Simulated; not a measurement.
Input

```yaml
crystal:
  lattice:
    - [14.0, 0.0, 0.0]
    - [0.0, 14.4, 0.0]
    - [0.0, 0.0, 14.8]
  atoms:
    - { symbol: Pt, position: [0.5, 0.5, 0.5], spin: 4.0 }
  symmetry: { detect: false, time_reversal: true }
hamiltonian:
  xc: r2scan
  pseudopotentials:
    kind: paw
    paw:
      Pt: "pseudopotentials/Pt.paw"
basis:
  ecutwfc: 500
  fft_grid_basis: typed
kpoints:
  mp_grid: { grid: [1, 1, 1], shift: [0, 0, 0] }
magnetization:
  spin_polarized: true
scf:
  occupations: { method: fermi_dirac, width: 0.01 }
```

and its output:

```
Warning: where an SCF of this run starts from atoms to list the orders of its open shells, Pt (site 0, from 0) starts with 1.00 μB on its 5d shell and 1.00 μB on its 6s shell, in the place of the 4.00 μB that the deck gives it: its open shells can hold no more by Hund's first rule. To start from spheres of the given moment, type scf.initial_density.shell_occupations: []
Engine: dft, x86_64-unknown-linux-gnu
Pseudopotentials: kind: paw
Pseudopotential: Pt, paw, valence charge 18, recommended cutoff 500 eV (meta_gga) 
Functional definition: r2SCAN
  parameter k0 = 0.174
  parameter k1 = 0.065
  parameter a1 = 4.9479
  exchange = r2scan_x(k0 = k0, k1 = k1, a1 = a1)
  correlation = r2scan_c
Crystal: 1 atoms, lattice volume = 2983.680 Å³
Basis set: ecut = 500 eV, 75747 PW (Γ), exchange–correlation on 432×432×432 points (64 copies of the dense FFT grid, shifted against one another)
Bands: 15, of which v1, the nominal top of the filled ones, is band 9 counted from 1 (8 counted from 0)
Symmetry: 1 space group operations
k-points: 1
Non-local potential: Pt, projectors of the file, l = 0: 3, l = 1: 2, l = 2: 2, l = 3: 1
PAW form: soft (Blöchl's): semilocal exchange-correlation on the pseudo side does not see the compensation charge
PAW frozen core: Pt, regenerated for the run's functional (the file was generated under x = pbe(κ = 0.804, μ = 0.2195149727645171), c = pbe(β = 0.06672455060314922))
PAW one-centre angular grid: Pt, 590 points (default); XC on 160 Gauss nodes
Initial density: superposition of atomic densities (neutral atoms: chi_scale 0, normalization atom)
Starting moments: Σ|m| = 4 μB on 1 of 1 site
Initial wavefunctions: pseudopotential atomic-orbital guess
Functional: x = r2scan, c = r2scan; τ floored in thin density (d = 2e-4 eV/Å³)
iter 1 solved again at ethr=2.56e-4 eV; its pass at ethr=3.10e-3 eV (dr2=4.61e-2 eV) is discarded
SCF iter   1: F=—  HF=-12530.673763 eV  |F-HF|=—  |Δ(HF+E_count)|=         —  Δρ=8.67e-4 (↑2.70e-4 ↓8.67e-4)  dr2=4.47e-2  dr2_τ=7.82e-4  dr2_m=3.11e-3  M=2.000 μB ∫|m|=2.001 μB  β_m=1.00  ethr=2.56e-4  ⟨swp⟩=2.0  Hψ=257  notcnv=0
Mixer restart at iter 1: flushing history
spin=Collinear: Resta preconditioning applied to the charge; magnetization (m = ρ↑ − ρ↓) channel mixes plain (no charge-response kernel on spin).
SCF iter   2: F=—  HF=-12531.294862 eV  |F-HF|=—  |Δ(HF+E_count)|=         —  Δρ=7.57e-3 (↑2.04e-4 ↓7.57e-3)  dr2=5.31e-1  dr2_τ=2.91e-2  dr2_m=3.91e-1  M=2.000 μB ∫|m|=2.016 μB  β_m=1.00  ethr=2.48e-4  ⟨swp⟩=3.0  Hψ=57  notcnv=0
SCF iter   3: F=—  HF=-12531.094228 eV  |F-HF|=—  |Δ(HF+E_count)|=   2.01e-1  Δρ=9.48e-4 (↑9.48e-4 ↓5.45e-4)  dr2=2.76e-2  dr2_τ=2.66e-3  dr2_m=5.05e-3  M=2.000 μB ∫|m|=2.033 μB  β_m=1.00  ethr=2.78e-4  ⟨swp⟩=4.0  Hψ=81  notcnv=0
SCF iter   4: F=—  HF=-12531.093603 eV  |F-HF|=—  |Δ(HF+E_count)|=   6.25e-4  Δρ=4.06e-4 (↑4.06e-4 ↓3.51e-4)  dr2=7.73e-3  dr2_τ=1.07e-4  dr2_m=1.00e-4  M=2.000 μB ∫|m|=2.036 μB  β_m=1.00  ethr=1.53e-4  ⟨swp⟩=2.0  Hψ=69  notcnv=0  defer=2  κ⁻¹=1.0e0(r=1)
SCF iter   5: F=—  HF=-12531.091807 eV  |F-HF|=—  |Δ(HF+E_count)|=   1.80e-3  Δρ=1.88e-4 (↑1.67e-4 ↓1.88e-4)  dr2=1.70e-3  dr2_τ=1.17e-5  dr2_m=7.61e-6  M=2.000 μB ∫|m|=2.037 μB  β_m=1.00  ethr=4.29e-5  ⟨swp⟩=3.0  Hψ=53  notcnv=0  defer=2  κ⁻¹=7.2e-2(r=2)
SCF iter   6: F=—  HF=-12531.091379 eV  |F-HF|=—  |Δ(HF+E_count)|=   4.28e-4  Δρ=3.33e-5 (↑2.66e-5 ↓3.33e-5)  dr2=5.33e-5  dr2_τ=9.62e-7  dr2_m=1.13e-6  M=2.000 μB ∫|m|=2.037 μB  β_m=1.00  ethr=9.44e-6  ⟨swp⟩=4.0  Hψ=66  notcnv=0  defer=2  κ⁻¹=7.7e-3(r=3)
SCF iter   7: F=—  HF=-12531.091403 eV  |F-HF|=—  |Δ(HF+E_count)|=   2.47e-5  Δρ=1.04e-5 (↑1.04e-5 ↓9.89e-6)  dr2=3.14e-6  dr2_τ=2.12e-7  dr2_m=1.26e-7  M=2.000 μB ∫|m|=2.037 μB  β_m=1.00  ethr=2.96e-7  ⟨swp⟩=2.5  Hψ=54  notcnv=0  defer=2  κ⁻¹=2.7e-4(r=4)
SCF iter   8: F=—  HF=-12531.091409 eV  |F-HF|=—  |Δ(HF+E_count)|=   5.58e-6  Δρ=7.72e-6 (↑6.37e-6 ↓7.72e-6)  dr2=2.58e-6  dr2_τ=8.73e-8  dr2_m=1.86e-7  M=2.000 μB ∫|m|=2.037 μB  β_m=1.00  ethr=1.74e-8  ⟨swp⟩=2.0  Hψ=44  notcnv=0  defer=2  κ⁻¹=3.5e-5(r=5)
SCF iter   9: F=—  HF=-12531.091411 eV  |F-HF|=—  |Δ(HF+E_count)|=   1.82e-6  Δρ=7.88e-6 (↑5.00e-6 ↓7.88e-6)  dr2=3.04e-6  dr2_τ=6.63e-8  dr2_m=2.03e-7  M=2.000 μB ∫|m|=2.037 μB  β_m=1.00  ethr=1.43e-8  ⟨swp⟩=1.0  Hψ=30  notcnv=0  defer=2  κ⁻¹=2.4e-1(r=5)
SCF iter  10: F=—  HF=-12531.091362 eV  |F-HF|=—  |Δ(HF+E_count)|=   4.89e-5  Δρ=1.73e-5 (↑8.52e-6 ↓1.73e-5)  dr2=1.50e-5  dr2_τ=2.70e-6  dr2_m=1.56e-6  M=2.000 μB ∫|m|=2.037 μB  β_m=1.00  ethr=1.43e-8  ⟨swp⟩=3.0  Hψ=71  notcnv=0  defer=2
Mixer restart at iter 10: flushing history
SCF iter  11: F=—  HF=-12531.091420 eV  |F-HF|=—  |Δ(HF+E_count)|=   5.84e-5  Δρ=1.84e-5 (↑6.73e-6 ↓1.84e-5)  dr2=1.76e-5  dr2_τ=9.26e-8  dr2_m=9.64e-7  M=2.000 μB ∫|m|=2.037 μB  β_m=1.00  ethr=1.43e-8  ⟨swp⟩=3.5  Hψ=65  notcnv=0  defer=2  κ⁻¹=1.0e0(r=1)
SCF iter  12: F=—  HF=-12531.091421 eV  |F-HF|=—  |Δ(HF+E_count)|=   4.11e-7  Δρ=1.87e-5 (↑6.82e-6 ↓1.87e-5)  dr2=1.82e-5  dr2_τ=9.49e-8  dr2_m=1.00e-6  M=2.000 μB ∫|m|=2.037 μB  β_m=1.00  ethr=1.43e-8  ⟨swp⟩=1.0  Hψ=30  notcnv=0  defer=2  κ⁻¹=1.0e0(r=1)
SCF iter  13: F=—  HF=-12531.091344 eV  |F-HF|=—  |Δ(HF+E_count)|=   7.62e-5  Δρ=2.06e-5 (↑8.09e-6 ↓2.06e-5)  dr2=1.96e-5  dr2_τ=4.36e-7  dr2_m=1.67e-6  M=2.000 μB ∫|m|=2.037 μB  β_m=1.00  ethr=1.43e-8  ⟨swp⟩=3.5  Hψ=71  notcnv=0  defer=2  κ⁻¹=7.7e-1(r=2)
SCF iter  14: F=—  HF=-12531.091426 eV  |F-HF|=—  |Δ(HF+E_count)|=   8.18e-5  Δρ=2.59e-5 (↑8.74e-6 ↓2.59e-5)  dr2=3.07e-5  dr2_τ=1.67e-7  dr2_m=2.05e-6  M=2.000 μB ∫|m|=2.037 μB  β_m=1.00  ethr=1.43e-8  ⟨swp⟩=3.0  Hψ=69  notcnv=0  defer=2  κ⁻¹=4.0e-1(r=3)
SCF iter  15: F=—  HF=-12531.091400 eV  |F-HF|=—  |Δ(HF+E_count)|=   2.64e-5  Δρ=3.69e-5 (↑1.23e-5 ↓3.69e-5)  dr2=5.64e-5  dr2_τ=3.43e-7  dr2_m=4.31e-6  M=2.000 μB ∫|m|=2.037 μB  β_m=1.00  ethr=1.43e-8  ⟨swp⟩=3.0  Hψ=71  notcnv=0  defer=2  κ⁻¹=2.5e-1(r=4)
SCF iter  16: F=—  HF=-12531.091418 eV  |F-HF|=—  |Δ(HF+E_count)|=   1.80e-5  Δρ=5.51e-5 (↑1.92e-5 ↓5.51e-5)  dr2=1.21e-4  dr2_τ=1.17e-6  dr2_m=9.98e-6  M=2.000 μB ∫|m|=2.037 μB  β_m=1.00  ethr=1.43e-8  ⟨swp⟩=3.5  Hψ=77  notcnv=0  defer=2  κ⁻¹=8.1e-3(r=5)
SCF iter  17: F=—  HF=-12531.091505 eV  |F-HF|=—  |Δ(HF+E_count)|=   8.75e-5  Δρ=1.41e-4 (↑4.57e-5 ↓1.41e-4)  dr2=7.43e-4  dr2_τ=7.02e-6  dr2_m=7.84e-5  M=2.000 μB ∫|m|=2.036 μB  ethr=1.43e-8  ⟨swp⟩=3.0  Hψ=140  notcnv=0
Mixer restart at iter 17: flushing history
iteration 17: the SCF's residuals had fallen too slowly under its mixing. It goes on by minimising its free energy, and can end on another state than longer mixing would; under `scf.algorithm: density_mixing` no SCF does so, but by `scf.convergence.dm_fallback`
SCF iter  18: F=—  HF=-12531.091990 eV  |F-HF|=—  |Δ(HF+E_count)|=   4.85e-4  Δρ=4.11e-5 (↑4.11e-5 ↓3.04e-5)  dr2=7.97e-5  dr2_τ=6.40e-6  dr2_m=4.97e-6  M=2.000 μB ∫|m|=2.037 μB  ethr=1.43e-8  ⟨swp⟩=9.5  Hψ=245  notcnv=0
SCF iter  19: F=—  HF=-12531.096329 eV  |F-HF|=—  |Δ(HF+E_count)|=   4.34e-3  Δρ=1.47e-4 (↑1.47e-4 ↓8.77e-5)  dr2=2.01e-3  dr2_τ=6.76e-5  dr2_m=7.69e-5  M=2.000 μB ∫|m|=2.034 μB  ethr=1.43e-8  ⟨swp⟩=6.5  Hψ=213  notcnv=0
SCF iter  20: F=—  HF=-12531.106276 eV  |F-HF|=—  |Δ(HF+E_count)|=   9.95e-3  Δρ=8.76e-5 (↑8.76e-5 ↓5.26e-5)  dr2=1.53e-4  dr2_τ=2.86e-5  dr2_m=8.38e-5  M=2.000 μB ∫|m|=2.028 μB  ethr=1.43e-8  ⟨swp⟩=8.5  Hψ=225  notcnv=0
SCF iter  21: F=—  HF=-12531.107241 eV  |F-HF|=—  |Δ(HF+E_count)|=   9.65e-4  Δρ=2.57e-5 (↑2.57e-5 ↓2.35e-5)  dr2=1.31e-5  dr2_τ=2.17e-6  dr2_m=1.04e-5  M=2.000 μB ∫|m|=2.031 μB  ethr=1.43e-8  ⟨swp⟩=7.0  Hψ=187  notcnv=0
SCF iter  22: F=—  HF=-12531.107328 eV  |F-HF|=—  |Δ(HF+E_count)|=   8.78e-5  Δρ=1.09e-5 (↑1.09e-5 ↓8.22e-6)  dr2=8.27e-6  dr2_τ=4.22e-7  dr2_m=4.07e-7  M=2.000 μB ∫|m|=2.031 μB  ethr=1.43e-8  ⟨swp⟩=4.5  Hψ=162  notcnv=0
SCF iter  23: F=—  HF=-12531.107334 eV  |F-HF|=—  |Δ(HF+E_count)|=   6.07e-6  Δρ=1.91e-6 (↑1.86e-6 ↓1.91e-6)  dr2=1.57e-7  dr2_τ=1.90e-8  dr2_m=2.98e-8  M=2.000 μB ∫|m|=2.031 μB  ethr=1.43e-8  ⟨swp⟩=3.5  Hψ=133  notcnv=0
SCF iter  24: F=—  HF=-12531.107335 eV  |F-HF|=—  |Δ(HF+E_count)|=   5.41e-7  Δρ=7.35e-7 (↑7.35e-7 ↓4.84e-7)  dr2=6.07e-9  dr2_τ=1.52e-9  dr2_m=8.31e-9  M=2.000 μB ∫|m|=2.031 μB  ethr=5.56e-10  ⟨swp⟩=1.0  Hψ=86  notcnv=0
```

The calculation hadn't finished when its time ran out.

Run time: the run behind this was stopped at its time limit after 20 min of wall time on 4 threads of Intel Xeon Platinum 8259CL (Skylake/Cascade Lake). The command was `dft run input.yaml --threads 4 --pin off --max-ram 10240MiB --backend cpu --events-out ev --progress --plain --runs-dir out`. The host was shared with other jobs. The program was a development build.
